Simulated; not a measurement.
The calculation used DFT PBE, scalar-relativistic, plane waves, PAW. Several structures of SiB from a search were relaxed, and the powder pattern of one of them was computed from 10° to 70° in 2θ (λ = 1.5406 Å).

Cu Kα1 powder pattern (kinematic, no thermal factors).
```csv
2θ (°),relative intensity
21.06,13
30.76,34
41.24,100
42.87,27
43.47,83
46.75,6
59.74,31
61.00,35
62.70,4
64.08,2
66.49,3
68.70,8
```

Question: Which structure gives it?
1.

```
Si B
1.0
     3.34361    0.00000    0.00000
    -1.67181    2.89565    0.00000
     0.00000    0.00000   12.34767
Si B
4 4
Cartesian
  0.0000 0.0000 2.2612
  0.0000 0.0000 10.0864
  0.0000 1.9304 4.4927
  0.0000 1.9304 7.8550
  1.6718 0.9652 5.3566
  1.6718 0.9652 6.9910
  0.0000 1.9304 2.4324
  0.0000 1.9304 9.9153
```

2.

```
Si B
1.0
     3.18066    0.00000    0.00000
    -1.59033    2.75453    0.00000
     0.00000    0.00000    5.84434
Si B
2 2
Direct
  0.66667 0.33333 0.51759
  0.33333 0.66667 0.01759
  0.66667 0.33333 0.85741
  0.33333 0.66667 0.35741
```

3.

```
Si B
1.0
    -1.54664    1.54664    4.21538
     1.54664   -1.54664    4.21538
     1.54664    1.54664   -4.21538
Si B
2 2
Direct
  0.15273 0.15273 0.00000
  0.84727 0.84727 0.00000
  0.39895 0.39895 0.00000
  0.60105 0.60105 0.00000
```

Answer: 3. Its strongest line, at 2θ = 41.24°, has d = λ/(2 sin θ) = 2.187 Å and is the (1 1 0) reflection of the conventional I4/mmm cell with a = 3.093 Å, c = 8.431 Å. The others have their strongest lines at 36.0° (P6_3mc); 38.0° (P-6m2). In energy it lies 133 meV/atom above the lowest of those shown.

These are computed cells and needn't be stable.

Cost: 3 of the runs behind this (PBE cell relaxation; inputs of 4 to 8 atoms) took 21 s to 2 min of wall time each, on one thread of Intel Xeon Platinum 8375C (Ice Lake). Launch command: `dft run input.yaml --threads 1 --pin off --max-ram 2560MiB --backend cpu --events-out ev --progress --plain --runs-dir out`. The hosts were shared, and the program was a development build.
